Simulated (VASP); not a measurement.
# LiH, Born charge from the Berry-phase polarisation: which settings are enough?

LiH, Fm-3m (no. 225), 2 atoms in the cell. R2SCAN, Born charge from Berry-phase polarisation; PAW potentials Li_sv, H (PBE set). VASP 6.6.1.

Wanted: Born charge by displacement within 0.02 e.

Geometry: relaxed with this functional; Atom moved (from 0): 1.

The series start from k mesh: 8x8x8; Displacement (Å): 0.02; Plane-wave cutoff (eV): 650; SCF threshold (eV): 1e-7; Precision mode: Accurate. Each series keeps the choices made before it, and each single choice may use up half of a tolerance. Times cover all steps of a run.

## k mesh

| k mesh | Born charge by displacement (e) | Time (s) |
|---|---|---|
| 4x4x4 | -1.014 | 18 |
| 6x6x6 | -0.999 | 20 |
| 8x8x8 | -0.998 | 36 |
| 10x10x10 | -0.997 | 50 |
| 14x14x14 | -0.997 | 130 |
| 16x16x16 (reference) | -0.997 | 194 |

Chosen: 6x6x6, the loosest value from which every tighter one stays within half of the tolerance.

## Displacement (Å)

| Displacement (Å) | Born charge by displacement (e) | Time (s) |
|---|---|---|
| 0.02 | -0.999 | 20 |
| 0.005 | -0.999 | 18 |
| 0.05 | -0.999 | 17 |
| 0.1 | -0.994 | 17 |

Chosen: 0.02; no other choice that stays within half of the tolerance saves 30 % of the time.

## Plane-wave cutoff (eV)

| Plane-wave cutoff (eV) | Born charge by displacement (e) | Time (s) |
|---|---|---|
| 400 | -0.985 | 13 |
| 500 | -1.000 | 17 |
| 580 | -0.999 | 16 |
| 650 | -0.999 | 20 |
| 800 (reference) | -1.003 | 28 |

Chosen: 500.

## SCF threshold (eV)

| SCF threshold (eV) | Born charge by displacement (e) | Time (s) |
|---|---|---|
| 1e-6 | -1.000 | 14 |
| 1e-7 | -1.000 | 17 |
| 1e-8 (reference) | -1.000 | 17 |

Chosen: 1e-6.

## Precision mode

| Precision mode | Born charge by displacement (e) | Time (s) |
|---|---|---|
| Accurate | -1.000 | 14 |
| Normal | -1.007 | 8.0 |
| Single | -1.007 | 13 |

Chosen: Normal, the fastest of those that stay within half of the tolerance.

## All choices together

| Input | Born charge by displacement (e) |
|---|---|
| program defaults, k mesh 6x6x6 (naive) | no result |
| chosen settings | -1.007 |
| reference settings throughout | -1.000 |

The tolerance is met.

## The input

INCAR:
```
SYSTEM = LiH
PREC = Normal
ENCUT = 500
EDIFF = 1E-6
ISMEAR = 0
SIGMA = 0.02
LREAL = .FALSE.
LASPH = .TRUE.
ALGO = Normal
NELM = 120
LWAVE = .FALSE.
LCHARG = .FALSE.
METAGGA = R2SCAN
LMIXTAU = .TRUE.
LCALCPOL = .TRUE.
DIPOL = 0.127 0.213 0.319
KPAR = 1
```

KPOINTS:
```
Automatic mesh
0
Gamma
  6 6 6
  0 0 0
```

POSCAR.step1:
```
HLi
 1.0000000000000000
    -0.0000000000000000    2.0018220272951974    2.0018220272951974
     2.0018220272951974    0.0000000000000000    2.0018220272951974
     2.0018220272951974    2.0018220272951974   -0.0000000000000000
 Li  H
   1   1
Direct
  0.0000000000000000  0.0000000000000000 -0.0000000000000000
  0.4950045509222857  0.4950045509222857  0.5049954490777143
```

POSCAR.step2:
```
HLi
 1.0000000000000000
    -0.0000000000000000    2.0018220272951974    2.0018220272951974
     2.0018220272951974    0.0000000000000000    2.0018220272951974
     2.0018220272951974    2.0018220272951974   -0.0000000000000000
 Li  H
   1   1
Direct
  0.0000000000000000  0.0000000000000000 -0.0000000000000000
  0.5049954490777143  0.5049954490777143  0.4950045509222857
```

Commands (each step's output is kept before the next begins):
```
cat potpaw_PBE.64/Li_sv/POTCAR potpaw_PBE.64/H/POTCAR > POTCAR
cp POSCAR.step1 POSCAR
mpirun -np 2 vasp_std > vasp.out
rm WAVECAR CHG
cp POSCAR.step2 POSCAR
mpirun -np 2 vasp_std > vasp.out
```

Limits: the cell was relaxed beforehand at a higher cutoff and on a dense mesh; whether these settings would do for relaxing it wasn't tried.

The chosen input took VASP 6.6.1 8.0 s on 2 cores (Intel Xeon Platinum 8488C (Sapphire Rapids)), a shared host.

## An input that fails: wide smearing, so the filled bands are not separate

VASP's message: The calculation of the macroscopic polarization by means of the Berry-phase expressions (LCALCPOL=.TRUE.) requires your system to be insulating. This does not seem to be the case. VASP will skip this part of your ….

Changes against the starting input:
```
(all steps)
- ISMEAR = 0
- SIGMA = 0.02
+ ISMEAR = -1
+ SIGMA = 1.0
```
